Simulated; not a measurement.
Energy ranking of CaC structures

Level of theory: DFT PBE, scalar-relativistic, plane waves, PAW. Settings: cutoff 420 eV, Γ-centred meshes spaced at most about 0.3 Å⁻¹, and about 0.25 Å⁻¹ or finer for metals (2π included), Gaussian smearing. No spin polarisation.

Energies over the elements count from the elements' standard structures at the same level, with no fitted energy shifts.

These are static total energies at zero pressure. The comparison covers the computed candidates alone. The reference form of C is held partly by dispersion forces, which this level lacks.

Invented guesses were relaxed alike, and ends that match in structure were merged. ΔE counts from the first row. Coordination counts C atoms around Ca (those within 1.25 times the shortest such distance or 1.15 times the sum of covalent radii). The ends were matched against large subsets of the Crystallography Open Database and the Materials Project, so a missing match doesn't prove that a structure is unreported.

| # | reached from | type and space group | atoms | Å³/atom | coordination | ΔE (meV/atom) | gap on mesh (eV) | in databases | checks |
| --- | --- | --- | --- | --- | --- | --- | --- | --- | --- |
| 1 | 4-, 6-connected net, elements by coordination | P-3m1 (No. 164) | 4 | 23.4 | Ca 3 | 0 | 0.00 | no match | imaginary modes on a 2×2×1 q mesh (to 144i cm⁻¹) |
| 2 | random cell | P6_3/mmc (No. 194) | 4 | 14.9 | Ca 3 | 892 | 0.00 | no match | - |
| 3 | random cell | caesium chloride, Pm-3m (No. 221) | 2 | 15.2 | Ca 8 | 1006 | 0.00 | no match | - |
| 4 | YbSe type (Fm-3m) | rock salt, Fm-3m (No. 225) | 2 | 17.8 | Ca 6 | 1183 | 0.00 | no match | - |

The lowest: Space group P-3m1 (No. 164), trigonal, a = 3.861 Å, c = 7.262 Å. Ca has 3 C at 2.56 Å; C has 1 C at 1.27 Å and 3 Ca at 2.56 Å. Its energy over the elements is +0.08 eV/atom. The separate elements lie lower, so it is unstable against them. An observed structure of this formula, if there is one, may be missing.

```cif
data_structure
_symmetry_space_group_name_H-M 'P-3m1'
_symmetry_Int_Tables_number 164
_cell_length_a 3.8610
_cell_length_b 3.8610
_cell_length_c 7.2621
_cell_angle_alpha 90.000
_cell_angle_beta 90.000
_cell_angle_gamma 120.000
_cell_volume 93.75
loop_
_atom_site_label
_atom_site_type_symbol
_atom_site_symmetry_multiplicity
_atom_site_Wyckoff_symbol
_atom_site_fract_x
_atom_site_fract_y
_atom_site_fract_z
_atom_site_occupancy
Ca1 Ca 2 d 0.33333 0.66667 0.74039 1
C1 C 2 c 0.00000 0.00000 0.91236 1
```

The second: Space group P6_3/mmc (No. 194), hexagonal, a = 4.293 Å, c = 3.728 Å. Around Ca lie 3 C at 2.48 Å; C has 2 C at 1.86 Å and 3 Ca at 2.48 Å. Counting C atoms around Ca, the first and the second both have Ca 3. The first holds C–C pairs (shortest 1.27 Å); in the second the shortest C–C distance is 1.86 Å, near bonding range too. Cells relaxed within their symmetry can be saddle points.

```yaml
crystal:
  lattice:
    - [4.29274, 0.00000, 0.00000]
    - [-2.14637, 3.71762, 0.00000]
    - [0.00000, 0.00000, 3.72811]
  atoms:
    - { symbol: Ca, position: [0.33333, 0.66667, 0.25000] }
    - { symbol: Ca, position: [0.66667, 0.33333, 0.75000] }
    - { symbol: C, position: [0.00000, 0.00000, 0.25000] }
    - { symbol: C, position: [0.00000, 0.00000, 0.75000] }
```

Some candidate types were left out of the draw beforehand, so a known form may be missing.
